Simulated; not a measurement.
# Structure optimisation: manganese, bcc

Theory: DFT, r2SCAN, plane waves (500 eV) with PAW, scalar-relativistic. The PAW files were generated under PBE, with cores re-solved for the functional.

k-point mesh 15×15×15, Fermi-Dirac smearing 0.05 eV, starting moments 3.00 μB. Cell and atoms relax.

Starting structure:

```yaml
crystal:
  lattice:
    - [-1.4321439648, 1.4321439648, 1.4321439648]
    - [1.4321439648, -1.4321439648, 1.4321439648]
    - [1.4321439648, 1.4321439648, -1.4321439648]
  atoms:
    - { symbol: Mn, position: [0.0, 0.0, 0.0], spin: 3.0 }
hamiltonian:
  xc: r2scan
  pseudopotentials:
    kind: paw
    paw:
      Mn: "pseudopotentials/Mn.paw"
basis:
  ecutwfc: 500
  fft_grid_basis: typed
kpoints:
  mp_grid: { grid: [15, 15, 15], shift: [0, 0, 0] }
magnetization:
  spin_polarized: true
scf:
  occupations: { method: fermi_dirac, width: 0.05 }
relax:
  max_steps: 60
  f_tol: 0.01
  cell: {}
```

**Question.** What cell does the relaxation end in?

**Answer.** Im-3m (spin ignored) with a = 2.787 Å; 10.83 Å³ per atom against 11.75 at the start (-7.8 %).

**Question.** How much energy does the relaxation gain?

**Answer.** 54.0 meV per atom.

Path of the relaxation (the plane waves are chosen anew near the end, which can shift the energy a little):

| step | E − E(final) (meV/atom) | V (Å³/atom) | P (GPa) | max force (eV/Å) |
| --- | --- | --- | --- | --- |
| 0 | 53.98 | 11.750 | -17.48 | 0.000 |
| 1 | 3.93 | 11.070 | -5.35 | 0.000 |
| 2 | -0.23 | 10.795 | 0.77 | 0.000 |
| 3 | -0.30 | 10.828 | -0.01 | 0.000 |
| 4 | 0.00 | 10.828 | -0.04 | 0.000 |

**Question.** Which magnetic state does it end in?

**Answer.** ferromagnetic, net 1.15 μB per atom; moments 1.19 μB.

The r2SCAN relaxation behind this took 78 s of wall time on one thread of Intel Xeon Platinum 8259CL (Skylake/Cascade Lake). Command: `dft run input.yaml --threads 1 --pin off --max-ram 3584MiB --backend cpu --events-out ev --progress --plain --runs-dir out`. The host was shared, so the time is rough. The program was a development build.
